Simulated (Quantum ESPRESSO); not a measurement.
# AgAu in Quantum ESPRESSO: convergence with smearing width

The system is AgAu.

```
Ag Au
1.0
     2.91800    0.00000    0.00000
     0.00000    2.91800    0.00000
     0.00000    0.00000    4.18952
Ag Au
1 1
Direct
  0.01427 0.96731 0.01149
  0.50658 0.49342 0.48986
```

The cell was built by a generator and needn't be a form met in nature.

The cell isn't the ideal one: atoms moved at random, drawn with an rms of 0.1 Å.

```yaml
Program: Quantum ESPRESSO 7.5
Task: single point
Functional: PBE
Potentials_or_basis: SPMS 1.0 PBE
Cutoff: 952 eV
Density_cutoff: 3810 eV
k_mesh: 6 × 6 × 4
Occupations: cold, width 0.5 eV
Spin: no spin polarisation
```

These are the settings of the first run; the series varies smearing width, with any setting tied to it.

Hardware: 1 thread of Arm Neoverse V2 (shared host).

Question: The values tried are 0.5 eV, 0.3 eV, 0.2 eV, 0.136 eV, 0.1 eV, 0.05 eV, 0.025 eV, 0.01 eV, loosest first. From which on does the largest force stay within 0.005 eV/Å of the tightest run that finished?

Answer: From 0.1 eV on.

| smearing width | energy less the tightest run, at zero smearing (meV/atom) | pressure (GPa) | largest force (eV/Å) | SCF cycles | CPU time (s) | peak memory (GiB) |
| --- | --- | --- | --- | --- | --- | --- |
| 0.5 eV | -6.66 | 0.66 | 0.559 | 9 | 55 | 0.13 |
| 0.3 eV | -2.80 | 0.65 | 0.564 | 9 | 55 | 0.13 |
| 0.2 eV | -1.58 | 0.70 | 0.564 | 10 | 59 | 0.13 |
| 0.136 eV | -1.08 | 0.69 | 0.564 | 10 | 59 | 0.13 |
| 0.1 eV | -0.82 | 0.68 | 0.566 | 10 | 58 | 0.13 |
| 0.05 eV | -0.28 | 0.64 | 0.570 | 10 | 58 | 0.13 |
| 0.025 eV | -0.09 | 0.61 | 0.572 | 10 | 57 | 0.13 |
| 0.01 eV | 0.00 | 0.61 | 0.570 | 11 | 61 | 0.13 |

Against the tightest run, the energy stays within 1 meV/atom from 0.1 eV on; the pressure stays within 0.1 GPa from 0.5 eV on. Narrower smearing needs a denser k mesh, so at a fixed mesh the narrowest width isn't the most accurate. The tightest run that finished is the yardstick and may itself not be fully converged.

Caveat, for the tightest run too: the k mesh is coarse (spacing up to 0.37 Å⁻¹), so the values aren't converged. The run has no spin-orbit coupling, so splittings on Au are missing.
